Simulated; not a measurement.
# SrBiIO2: a short molecular-dynamics run

Aim: set SrBiIO2 (a distorted structure, 10 atoms, not relaxed) in motion for 30 steps of 3 fs under a Langevin thermostat and barostat at 1200 K and 0 GPa, and see how temperature, energy and positions respond.

Method: DFT PBEsol, plane waves, PAW, scalar-relativistic, no spin polarisation.

### Step 1. The system as given

The cell holds 10 atoms (Bi2I2O4Sr2): a = 5.943 Å, b = 7.393 Å, c = 5.787 Å, α = 90.29°, β = 89.79°, γ = 66.87°.

As a file:

```
I O Sr Bi
1.0
     5.94286    0.02916   -0.01070
     2.93783   -6.78470    0.01890
     0.01045    0.02056   -5.78652
I O Sr Bi
2 4 2 2
Direct
  0.74522 0.50013 0.79209
  0.20096 0.53141 0.24425
  0.30759 0.96721 0.00412
  0.79656 0.02704 0.43493
  0.76432 0.96938 0.00711
  0.29163 0.95060 0.52192
  0.41042 0.16398 0.78409
  0.53727 0.80317 0.25430
  0.11235 0.83613 0.76468
  0.91886 0.15756 0.26048
```

### Step 2. Dynamics

Contents of input.yaml:

```yaml
crystal:
  lattice:
    - [5.942861, 0.029161, -0.010698]
    - [2.937826, -6.7847, 0.0189]
    - [0.01045, 0.020555, -5.786517]
  atoms:
    - { symbol: I, position: [0.745223, 0.500133, 0.792091] }
    - { symbol: I, position: [0.200961, 0.531412, 0.244253] }
    - { symbol: O, position: [0.30759, 0.967214, 0.004118] }
    - { symbol: O, position: [0.796558, 0.027037, 0.434931] }
    - { symbol: O, position: [0.76432, 0.969381, 0.007112] }
    - { symbol: O, position: [0.291635, 0.950604, 0.521919] }
    - { symbol: Sr, position: [0.41042, 0.163979, 0.784094] }
    - { symbol: Sr, position: [0.537274, 0.803168, 0.254301] }
    - { symbol: Bi, position: [0.112352, 0.836131, 0.764677] }
    - { symbol: Bi, position: [0.918861, 0.157564, 0.260484] }
kpoints:
  mp_grid: { grid: [3, 2, 3] }
magnetization:
  spin_polarized: false
scf:
  occupations: { method: fermi_dirac, width: 0.05 }
hamiltonian:
  pseudopotentials: { kind: paw }
  xc: pbesol
basis:
  ecutwfc: 420
md:
  timestep: 3.0
  n_steps: 30
  ensemble: npt_langevin
  temperature: 1200.0
  initial_velocities: maxwell_boltzmann
  seed: 370639
  pressure: 0.0
```

On the command line:

```console
dft run input.yaml --threads 2 --pin off --max-ram 2560MiB --backend cpu --events-out ev --progress --plain --runs-dir out
```

Log (excerpt; [...] marks lines left out):

```text
Warning: md: disabling space-group detection — thermal motion breaks the input geometry's symmetry, so no spatial operation reduces the k-mesh or symmetrises the density; time reversal is kept, so that k and −k are solved as one point where they differ and the mesh holds both, and exact [...]
Warning: RAYON_NUM_THREADS=2 ignored (pool sized by the plan → 2); use --threads N
[...]
Pseudopotentials: kind: paw
Pseudopotential: I, paw, valence charge 17, recommended cutoff 420 eV (normal), I.paw
Pseudopotential: O, paw, valence charge 6, recommended cutoff 420 eV (normal), O.paw
Pseudopotential: Sr, paw, valence charge 10, recommended cutoff 420 eV (normal), Sr.paw
Pseudopotential: Bi, paw, valence charge 15, recommended cutoff 420 eV (normal), Bi.paw
Functional definition: PBEsol
[...]
Crystal: 10 atoms, lattice volume = 233.807 Å³
Basis set: ecut = 420 eV (smoothed over ±3.0 %; plane waves to 437.0 eV, density to 1747.9 eV), 4843 PW (Γ), exchange–correlation on 90×108×80 points (8 copies of the dense FFT grid, shifted against one another)
Bands: 65, of which v1, the nominal top of the filled ones, is band 54 counted from 1 (53 counted from 0)
Symmetry: 1 space group operations
k-points: 10 of 18 (time reversal used)
[...]
SCF iter   1: F=—  HF=-48580.557105 eV  |F-HF|=—  |Δ(HF+E_count)|=         —  Δρ=1.10e-2  dr2=2.77e-1  ethr=1.77e-3  ⟨swp⟩=8.4  Hψ=3197  notcnv=0  defer=20
[...]
md step     0: t =     0.00 fs  T =  1080.0 K  F+E_penalty+E_count = -48580.50414551 eV  E_kin = 1.396008 eV  conserved = -48579.67217624 eV  P_inst = 6.6201 GPa  V = 233.8074 Å³  selection 1  (10 SCF iters)
[...]
md step     1: t =     3.00 fs  T =  1329.2 K  F+E_penalty+E_count = -48580.72804206 eV  E_kin = 1.718140 eV  conserved = -48579.68554988 eV  P_inst = 6.7177 GPa  V = 233.8076 Å³  selection 1  (10 SCF iters)
[...]
SCF iter   4: F=—  HF=-48581.622532 eV  |F-HF|=—  |Δ(HF+E_count)|=   6.51e-4  Δρ=2.50e-4  dr2=1.36e-4  ethr=3.40e-6  ⟨swp⟩=2.0  Hψ=1069  notcnv=0
```

### Step 3. The log goes on

The log, continued (excerpt; [...] marks lines left out):

```text
SCF iter   5: F=—  HF=-48581.622577 eV  |F-HF|=—  |Δ(HF+E_count)|=   4.54e-5  Δρ=2.18e-4  dr2=1.07e-4  ethr=1.26e-7  ⟨swp⟩=2.0  Hψ=1080  notcnv=0
[...]
md step     2: t =     6.00 fs  T =  1827.1 K  F+E_penalty+E_count = -48581.62253252 eV  E_kin = 2.361757 eV  conserved = -48579.73217432 eV  P_inst = 5.4468 GPa  V = 233.9152 Å³  selection 1  (11 SCF iters)
[...]
md step     9: t =    27.00 fs  T =  2244.2 K  F+E_penalty+E_count = -48582.43749905 eV  E_kin = 2.900795 eV  conserved = -48579.71713901 eV  P_inst = 1.9346 GPa  V = 235.6718 Å³  selection 1  (9 SCF iters)
[...]
md step    16: t =    48.00 fs  T =  1858.8 K  F+E_penalty+E_count = -48581.96413224 eV  E_kin = 2.402631 eV  conserved = -48579.71629473 eV  P_inst = 0.8878 GPa  V = 238.6994 Å³  selection 1  (8 SCF iters)
[...]
  atom   4  O      2.12697827    -1.42253532    -2.77449694
  atom   5  O      0.57279273    -1.40498582     2.10090734
  atom   6  O     -0.11285626    -0.57400578     0.39867771
  atom   7  Sr    -0.76251225     1.03303219     0.12389233
  atom   8  Sr    -0.86200123     0.58115161     0.87642524
[...]
--- Stress (GPa, compression-positive) ---
       -2.456886       0.212939       0.717409
        0.212940      -2.791980       0.742030
        0.717409       0.742030      -0.728276
  P = ⅓ Tr σ = -1.9924 GPa (-19.924 kbar)
--- MD trajectory: 30 steps, t = 0.0 → 90.0 fs ---
  final state: T = 1331.6 K   F+E_penalty+E_count = -48582.40169519 eV   E_kin = 1.721175 eV
  conserved energy: peak-to-peak 7.018e-2 eV (7.018e-3 eV/atom) over 90.0 fs
  cell: V = 242.0422 Å³ at the end; means of 31 rows, the approach among them: V = 238.1336 Å³, P_inst = 1.5506 GPa
  mean static stress (GPa): xx -0.1109  yy -0.0364  zz 1.3380  yz -1.1912  xz 0.0466  xy -0.2890
  the result is of one more SCF, on plane waves selected at the last cell: its energy does not rank with the rows'
```

Wall time 15 min (2 threads of an Arm CPU, shared host); peak memory 0.64 GiB.

### Step 4. What the atoms did

The trajectory, every 3 steps (energies from step 0); msd is the mean square displacement from the start, the centre of mass held:

```csv
time (fs),T (K),potential energy change (meV/atom),conserved energy change (meV/atom),volume (Å³/atom),pressure (GPa),msd O (Å²),msd I (Å²),msd Sr (Å²),msd Bi (Å²)
0.0,1080,0.0,0.00,23.38,6.6,0.000,0.000,0.000,0.000
9.0,2310,-196.3,-7.02,23.41,3.9,0.027,0.002,0.002,0.001
18.0,3174,-259.7,-5.10,23.48,2.1,0.193,0.008,0.005,0.002
27.0,2244,-193.3,-4.50,23.57,1.9,0.465,0.017,0.007,0.004
36.0,1643,-127.4,-3.68,23.67,2.0,0.711,0.027,0.008,0.007
45.0,1832,-133.2,-3.99,23.82,1.2,0.817,0.041,0.010,0.011
54.0,1841,-163.7,-4.53,23.97,0.7,0.788,0.060,0.016,0.018
63.0,1861,-178.7,-3.71,24.08,1.1,0.678,0.078,0.028,0.025
72.0,1889,-237.8,-3.94,24.16,0.2,0.558,0.096,0.045,0.036
81.0,2323,-256.8,-4.70,24.21,-0.8,0.488,0.115,0.068,0.045
90.0,1332,-189.8,-3.08,24.20,-1.2,0.461,0.132,0.093,0.055
```

time (fs), T (K) and a bar:
```
      0.0       1080 
      3.0       1329 ####
      9.0       2310 ##################
     12.0       2820 ##########################
     15.0       3117 ##############################
     21.0       2605 ######################
     24.0       2287 ##################
     27.0       2244 #################
     30.0       1974 #############
     36.0       1643 ########
     39.0       1625 ########
     42.0       1700 #########
     48.0       1859 ###########
     51.0       1998 ##############
     54.0       1841 ###########
     60.0       1689 #########
     63.0       1861 ############
     66.0       1986 #############
     69.0       2074 ###############
     75.0       1883 ############
     78.0       2160 ################
     81.0       2323 ##################
     87.0       1681 #########
     90.0       1332 ####
```

Pair distribution over the second half of the run:

```csv
r (Å),g O–O,g O–Sr
0.68,0.00,0.00
0.84,0.00,0.00
1.00,0.00,0.00
1.16,0.00,0.00
1.32,0.00,0.00
1.48,0.00,0.00
1.64,0.00,0.00
1.80,0.00,0.00
1.96,0.00,0.00
2.12,0.00,2.19
2.28,0.00,3.83
2.44,1.22,4.31
2.60,1.23,6.50
```

### Step 5. Positions and forces

Positions (Å) and forces (eV/Å):

```xyz
10
Lattice="5.947 0.029 -0.011 2.940 -6.789 0.019 0.010 0.021 -5.790" Properties=species:S:1:pos:R:3:forces:R:3 pbc="T T T" time_fs=12.0 T=2820 dE=-2.4526
I     5.973   -3.374   -4.602   -0.158    0.298    0.497
I     2.785   -3.599   -1.460    0.128    0.767   -0.139
O     4.456   -6.637    0.084   -1.361   -0.655   -1.071
O     4.625    0.096   -2.646   -0.220   -0.192   -1.224
O     7.556   -6.548    0.038    0.566   -1.301    0.040
O     4.375   -6.552   -2.979   -0.210   -2.160    0.287
Sr    2.901   -1.084   -4.585    1.724   -0.785    1.473
Sr    5.503   -5.447   -1.456    2.959    1.348   -0.278
Bi    3.125   -5.654   -4.402   -2.484    0.971    0.316
Bi    5.943   -1.003   -1.503   -0.944    1.709    0.099
10
Lattice="5.956 0.029 -0.011 2.944 -6.799 0.019 0.010 0.021 -5.799" Properties=species:S:1:pos:R:3:forces:R:3 pbc="T T T" time_fs=24.0 T=2287 dE=-2.2099
I     6.027   -3.403   -4.601   -0.200    0.087    0.301
I     2.803   -3.574   -1.510    0.067    0.736   -0.002
O     4.171   -6.825    0.127    2.681   -0.741   -2.516
O     4.336    0.403   -2.922    1.005   -0.970    0.257
O     7.765   -6.703    0.116   -2.134   -0.643   -0.984
O     4.215   -6.831   -2.939    0.305   -0.183    0.365
Sr    2.891   -1.094   -4.631    1.667   -0.432    1.522
Sr    5.474   -5.444   -1.468    1.940    0.140   -0.538
Bi    3.114   -5.638   -4.403   -3.162    1.042    1.964
Bi    5.963   -0.979   -1.487   -2.169    0.965   -0.368
10
Lattice="5.964 0.029 -0.011 2.948 -6.809 0.019 0.010 0.021 -5.807" Properties=species:S:1:pos:R:3:forces:R:3 pbc="T T T" time_fs=33.0 T=1760 dE=-1.4322
I     6.057   -3.420   -4.591   -0.268   -0.081    0.111
I     2.793   -3.550   -1.556    0.134    0.387    0.080
O     4.121   -6.978    0.059    3.519    0.791   -0.911
O     4.194    0.546   -3.146    1.029   -0.547    0.412
O     7.836   -6.871    0.119   -3.038    0.844   -0.249
O     4.135   -7.058   -2.896    1.445    2.133   -1.641
Sr    2.890   -1.108   -4.653    1.550   -0.382    1.479
Sr    5.477   -5.449   -1.489    1.628   -0.098   -0.746
Bi    3.099   -5.631   -4.396   -2.919   -1.003    1.097
Bi    5.971   -0.968   -1.481   -3.079   -2.044    0.366
10
Lattice="5.980 0.029 -0.011 2.956 -6.827 0.019 0.011 0.021 -5.822" Properties=species:S:1:pos:R:3:forces:R:3 pbc="T T T" time_fs=45.0 T=1832 dE=-1.3322
I     6.099   -3.430   -4.592   -0.404   -0.078   -0.128
I     2.760   -3.511   -1.623    0.318   -0.066    0.023
O     4.308   -7.122   -0.090    0.665    1.773   -0.446
O     4.183    0.662   -3.407    0.979   -0.299    1.113
O     7.744   -7.090    0.106   -0.554    2.047   -0.193
O     4.136   -7.189   -2.946    1.155    2.895   -1.987
Sr    2.926   -1.164   -4.680    1.167   -0.686    1.757
Sr    5.497   -5.481   -1.523    1.414   -0.182   -0.769
Bi    3.077   -5.633   -4.379   -2.650   -2.446    0.407
Bi    5.960   -0.977   -1.467   -2.092   -2.959    0.222
10
Lattice="5.996 0.029 -0.011 2.964 -6.845 0.019 0.011 0.021 -5.838" Properties=species:S:1:pos:R:3:forces:R:3 pbc="T T T" time_fs=57.0 T=1847 dE=-1.6647
I     6.147   -3.433   -4.606   -0.482    0.186   -0.317
I     2.736   -3.464   -1.685    0.461   -0.102   -0.046
O     4.520   -7.061   -0.254   -1.609    0.114   -0.317
O     4.329    0.705   -3.559   -0.860   -0.809    2.466
O     7.595   -7.137    0.071    1.768    1.658   -2.090
O     4.207   -7.118   -3.130   -0.466    1.635    0.012
Sr    3.007   -1.215   -4.703   -0.381   -0.806    1.727
Sr    5.534   -5.550   -1.570    1.484    0.362   -0.996
Bi    3.041   -5.658   -4.366   -0.281   -1.388   -0.466
Bi    5.946   -1.018   -1.440    0.367   -0.850    0.027
10
Lattice="6.004 0.029 -0.011 2.968 -6.854 0.019 0.011 0.021 -5.846" Properties=species:S:1:pos:R:3:forces:R:3 pbc="T T T" time_fs=66.0 T=1986 dE=-1.9323
I     6.179   -3.413   -4.617   -0.533    0.344   -0.396
I     2.730   -3.437   -1.721    0.530    0.072   -0.018
O     4.574   -6.998   -0.369   -2.187   -1.465    0.646
O     4.410    0.704   -3.518   -2.284   -1.626    2.799
O     7.561   -7.013   -0.053    1.304    0.829   -1.513
O     4.241   -7.002   -3.277   -0.288    0.294    0.899
Sr    3.067   -1.245   -4.694   -0.550   -0.014    0.860
Sr    5.578   -5.600   -1.615    1.860    1.107   -1.401
Bi    3.019   -5.677   -4.358    1.135    0.179   -1.856
Bi    5.927   -1.057   -1.428    1.014    0.280   -0.021
10
Lattice="6.011 0.029 -0.011 2.971 -6.862 0.019 0.011 0.021 -5.853" Properties=species:S:1:pos:R:3:forces:R:3 pbc="T T T" time_fs=78.0 T=2160 dE=-2.6272
I     6.222   -3.387   -4.637   -0.654    0.363   -0.376
I     2.715   -3.398   -1.760    0.634    0.170    0.016
O     4.497   -7.072   -0.434   -0.977   -0.702    0.608
O     4.403    0.666   -3.283    0.050   -1.499    0.254
O     7.569   -6.766   -0.285    0.335   -0.349    0.477
O     4.300   -6.873   -3.369    0.286   -0.825    1.142
Sr    3.135   -1.268   -4.682   -0.481    0.907    0.122
Sr    5.672   -5.622   -1.697    0.982    0.464   -0.328
Bi    2.999   -5.687   -4.355   -0.934    0.471   -1.478
Bi    5.902   -1.106   -1.410    0.760    0.999   -0.438
10
Lattice="6.012 0.029 -0.011 2.972 -6.863 0.019 0.011 0.021 -5.854" Properties=species:S:1:pos:R:3:forces:R:3 pbc="T T T" time_fs=90.0 T=1332 dE=-1.8975
I     6.251   -3.351   -4.659   -0.734    0.195   -0.223
I     2.687   -3.346   -1.781    0.687    0.130   -0.032
O     4.369   -7.217   -0.417    1.054    0.758    1.062
O     4.418    0.565   -3.048    2.127   -1.423   -2.775
O     7.595   -6.520   -0.511    0.573   -1.405    2.101
O     4.362   -6.833   -3.371   -0.113   -0.574    0.399
Sr    3.192   -1.257   -4.690   -0.763    1.033    0.124
Sr    5.764   -5.635   -1.773   -0.862    0.581    0.876
Bi    2.988   -5.683   -4.370   -1.305   -0.440   -0.286
Bi    5.884   -1.157   -1.406   -0.664    1.145   -1.246
```

### Step 6. What came out

| quantity | value |
| --- | --- |
| length | 30 steps of 3 fs |
| temperature, first and last step | 1080 and 1332 K |
| temperature, second half | mean 1883 K, from 1332 to 2323 K |
| potential energy, second half | -199 meV/atom from the start |
| largest change of the conserved energy | 7.02 meV/atom |
| volume, first and last step | 23.38 and 24.20 Å³/atom |
| mean square displacement, second half | O 0.631, I 0.087, Sr 0.042, Bi 0.032 Å² |

In words: Against a set 1200 K the second half averages 1883 K with a spread of 212 K (in equilibrium 10 atoms would scatter by about 310 K, over a far longer run). The conserved energy strays from its start by at most 7.02 meV/atom, 2.7 % of the mean kinetic energy, fair for a step of 3 fs. The atom that moves most swings out by 1.39 Å (the median distance to the nearest neighbour, bonds to H left out, is 2.12 Å), and none ends a neighbour distance from its start. The volume changes by +3.5 % from first to last step. Settings off the usual here: hamiltonian.xc. A run of 90 fs with 10 atoms shows the motion but fixes no equilibrium value. The k-mesh is coarse.
